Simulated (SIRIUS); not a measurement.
Runs of SIRIUS 7.10.0 on YN. Symmetry: P-6m2, No. 187, hexagonal system. The conventional cell has a = 3.355 Å, b = 3.355 Å, c = 3.053 Å, α = 90.00°, β = 90.00°, γ = 120.00°. Y (site symmetry -6m2) is surrounded by 6 N at 2.47 Å. N (site symmetry -6m2) is surrounded by 6 Y at 2.47 Å. The cell was built by a generator and needn't be a form met in nature.

```csv
potentials or basis,cutoff (eV),radial cutoff for the potentials' integrals,gap on the mesh (eV),pressure (GPa)
PseudoDojo 0.4 PBE stringent (scalar relativistic),1152,6.5 bohr,0.11,0.0
PseudoDojo 0.5 PBE stringent (scalar relativistic),1152,6.5 bohr,0.11,0.0
PseudoDojo 0.4.1 PBE standard (scalar relativistic),1152,6.5 bohr,0.11,0.0
"in-house norm-conserving set, PBE (scalar relativistic)",1254,6.5 bohr,0.12,0.1
GBRV 1.5 PBE (ultrasoft),557,-,0.11,(b)
JTH 2.0 PBE (PAW),686,-,0.12,-0.2
SPMS 1.0 PBE (norm-conserving),1152,6.5 bohr,(a),0.4
```

Alike in all rows: task single point; level PBE; no spin polarisation; cell as given; k mesh 8 × 8 × 8; smearing fermi-dirac 0.05 eV.

Question: Estimate the missing entries.

Answer: (a) 0.13; (b) -0.1.

A k mesh can miss the band edges, and the runs leave out spin-orbit coupling on Y.

Timing: 7 timed runs behind this (PBE single point; inputs of 2 atoms) took 56 s to 3.6 min of wall time each (median 2.5 min), on one thread of Arm Neoverse V1. The hosts were shared with other jobs.
